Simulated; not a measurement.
Theory: DFT PBE, scalar-relativistic, plane waves, PAW. Settings: cutoff 420 eV, Γ-centred meshes spaced at most about 0.3 Å⁻¹, and about 0.25 Å⁻¹ or finer for metals (2π included), Gaussian smearing. No spin polarisation.

Each guess is relaxed in cell and atoms at zero pressure, on a coarse mesh first where it starts far from rest and then on a converged one. The steps can't lower the symmetry of the start, but it can rise. Energies are static (0 K, no zero-point motion).

Two unrelaxed guesses for Ga₂TeO₃:

A.

```
Ga Te O
1.0
    -2.93485    2.93485    3.46918
     2.93485   -2.93485    3.46918
     2.93485    2.93485   -3.46918
Ga Te O
2 1 3
Direct
  0.75000 0.25000 0.50000
  0.25000 0.75000 0.50000
  0.00000 0.00000 0.00000
  0.50000 0.00000 0.50000
  0.00000 0.50000 0.50000
  0.50000 0.50000 0.00000
```

B.

```
Ga Te O
1.0
     2.66410    1.53812    4.23599
    -2.66410    1.53812    4.23599
     0.00000   -3.07624    4.23599
Ga Te O
2 1 3
Cartesian
  0.0000 0.0000 7.9603
  0.0000 0.0000 4.7477
  0.0000 0.0000 0.0000
  -1.3320 0.7691 2.1180
  1.3320 0.7691 2.1180
  0.0000 -1.5381 2.1180
```

Problem. Where do they end, and which end is lower?

Solution. B ends lower, by 0.73 eV/atom. A: I4/mmm at 19.9 Å³/atom → I4/mmm at 18.1 Å³/atom; B: R-3m at 17.4 Å³/atom → R-3m at 15.2 Å³/atom. Counting O or Te atoms around Ga (for each partner element, those within 1.25 times its shortest distance or 1.15 times the sum of covalent radii, where it is the nearest in units of that sum or under 1.3; a plus sign parts groups by distance over the sum of covalent radii), the end of A has Ga 2+4 and the end of B has Ga 7. End of A. Conventional cell: a = 5.456 Å, c = 7.316 Å. Around Ga lie 2 O at 1.83 Å, 4 O at 3.28 Å and 4 Te at 3.28 Å; around Te lie 4 O at 2.73 Å; O on a site of symmetry mmm has 2 Ga at 1.83 Å, 2 O at 2.73 Å and 2 Te at 2.73 Å; 1 more site not described. End of B. Conventional cell: a = 5.980 Å, c = 8.834 Å. Around Ga lie 3 O at 2.30 Å, 1 Ga at 2.84 Å, 1 Te at 3.00 Å, 6 O at 3.31 Å, 3 Te at 3.45 Å and 3 Ga at 3.45 Å; Te has 6 O at 2.27 Å; O is surrounded by 2 Te at 2.27 Å and 2 Ga at 2.30 Å.

Ends held by symmetry can be saddle points. Neither end is the lowest form computed: that has space group Cmmm (No. 65) and lies 0.45 eV/atom below the better end. These runs have no spin–orbit coupling, which can matter for Te. Some types were kept out of the candidates beforehand, so the set may lack a known form.
